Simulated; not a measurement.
Level of theory: DFT PBE, scalar-relativistic, plane waves, PAW. Several structures of GaSn3Te3N from a search were relaxed, and the powder pattern of one of them was computed from 10° to 70° in 2θ (λ = 1.5406 Å).

Cu Kα1 powder pattern (kinematic, no thermal factors).
2θ (°) (relative intensity): 16.27 (20), 21.86 (3), 28.37 (5), 29.24 (46), 32.00 (1), 32.87 (100), 33.64 (7), 41.19 (4), 43.96 (3), 44.57 (85), 50.23 (1), 53.68 (4), 58.69 (18), 59.18 (1), 60.64 (6), 61.34 (1), 63.24 (1), 66.91 (24), 68.93 (11), 69.38 (2)

Problem. Which structure gives it?
A. Space group P4/mmm (No. 123), tetragonal, a = 4.309 Å, c = 12.292 Å. Ga has 2 Te at 2.99 Å and 4 N at 3.05 Å; Sn on a site of symmetry 4mm has 1 N at 2.06 Å and 4 Te at 3.18 Å; Te on a site of symmetry 4mm is surrounded by 1 Ga at 2.99 Å and 5 Sn at 3.16–3.18 Å; around N lie 2 Sn at 2.06 Å and 4 Ga at 3.05 Å; 2 more sites not described.
B. Space group R3m (No. 160), trigonal, a = 8.116 Å, c = 14.699 Å. Around Ga lie 3 Te at 2.79 Å; around Sn lie 1 N at 2.15 Å, 2 Te at 3.01 Å and 1 Te at 3.26 Å; around Te lie 1 Ga at 2.79 Å, 2 Sn at 3.01 Å and 1 Sn at 3.26 Å; N has 3 Sn at 2.15 Å.
C. Space group P6/mmm (No. 191), hexagonal, a = 6.287 Å, c = 6.103 Å. Around Ga lie 2 N at 3.05 Å and 6 Sn at 3.14 Å; Sn has 2 Te at 3.05 Å, 4 Sn at 3.14 Å and 2 Ga at 3.14 Å; around Te lie 2 Sn at 3.05 Å, 4 Te at 3.14 Å and 2 N at 3.14 Å; N has 2 Ga at 3.05 Å and 6 Te at 3.14 Å (long contacts).

Solution. C. Its strongest line, at 2θ = 32.87°, has d = λ/(2 sin θ) = 2.722 Å and is the (2 0 0) reflection of the conventional P6/mmm cell with a = 6.287 Å, c = 6.103 Å. The others have their strongest lines at 26.0° (R3m); 29.3° (P4/mmm). In energy it lies 536 meV/atom above the lowest of those shown.

These are computed cells and needn't be stable.

Timing: 3 of the runs behind this (PBE cell relaxation; inputs of 8 atoms) took 2.7 to 14 min of wall time each, on one thread of Intel Xeon Platinum 8175M (Skylake/Cascade Lake). Launch command: `dft run input.yaml --threads 1 --pin off --max-ram 2560MiB --backend cpu --events-out ev --progress --plain --runs-dir out`. The hosts were shared with other jobs. The program was a development build.
